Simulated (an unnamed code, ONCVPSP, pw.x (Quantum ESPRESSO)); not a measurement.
## What a changed setting does to a pw.x run (sc Al)

Potential: optimised norm-conserving Vanderbilt (ONCV), ONCVPSP 4.0.1.1 (patched build), LDA (Perdew-Wang 92); core [Ne], reference 3s2 3p1; waves: 3s: rc 1.95 bohr, ncon 3, nbas 8, qcut 2.8 1/bohr, 2 projectors, debl 1.4 Ha; 3p: rc 2.80 bohr, ncon 4, nbas 7, qcut 2.3 1/bohr, 2 projectors, debl 3.2 Ha; d scattering state at 0.31 Ha: rc 2.20 bohr, ncon 3, nbas 7, qcut 4.2 1/bohr, 1 projector; local part: polynomial inside 1.75 bohr (lpopt 1, dvloc0 1 Ha); core correction: Teter function fitted to the true core (icmod 2), fcfact 0.25.

The reference run (k-mesh 12³, cutoffs 110/440 Ry, Fermi–Dirac 0.01 Ry, mixing_beta 0.4, conv_thr 1e-9, no spin) gives 0.08 GPa at 19.228 Å³/atom, where all-electron LAPW gives 0.27 GPa. This run, with its own iteration cap, changes smearing to fermi, a wrong or extreme entry chosen on purpose.

```
&control
  calculation='scf', prefix='x', pseudo_dir='./', outdir='./tmp', tstress=.true., disk_io='none'
/
&system
  ibrav=0, nat=1, ntyp=1, ecutwfc=110, ecutrho=440, nbnd=8,
  occupations='smearing', smearing='fermi', degauss=0.01
/
&electrons
  conv_thr=1e-09, mixing_beta=0.4, electron_maxstep=70
/
ATOMIC_SPECIES
Al 1.0 Al.UPF
CELL_PARAMETERS angstrom
  2.67903284 0.00000000 0.00000000
  0.00000000 2.67903284 0.00000000
  0.00000000 0.00000000 2.67903284
ATOMIC_POSITIONS crystal
Al 0.0000 0.0000 0.0000
K_POINTS automatic
12 12 12 0 0 0
```

```bash
pw.x < Al.scf.in > Al.scf.out
```

Problem. How does the run end?

Solution. It stops with "set_occupations: smearing fermi unknown".

```
Error in routine  set_occupations (1):
      smearing fermi unknown
```

One of the runs behind this, made with ONCVPSP, needed 4 s (wall time) on one thread of Arm Neoverse N1. The command was `oncvpsp.x < Al.dat > Al.out`. The host was shared with other jobs, which can slow a run. The version of Quantum ESPRESSO was 7.5.
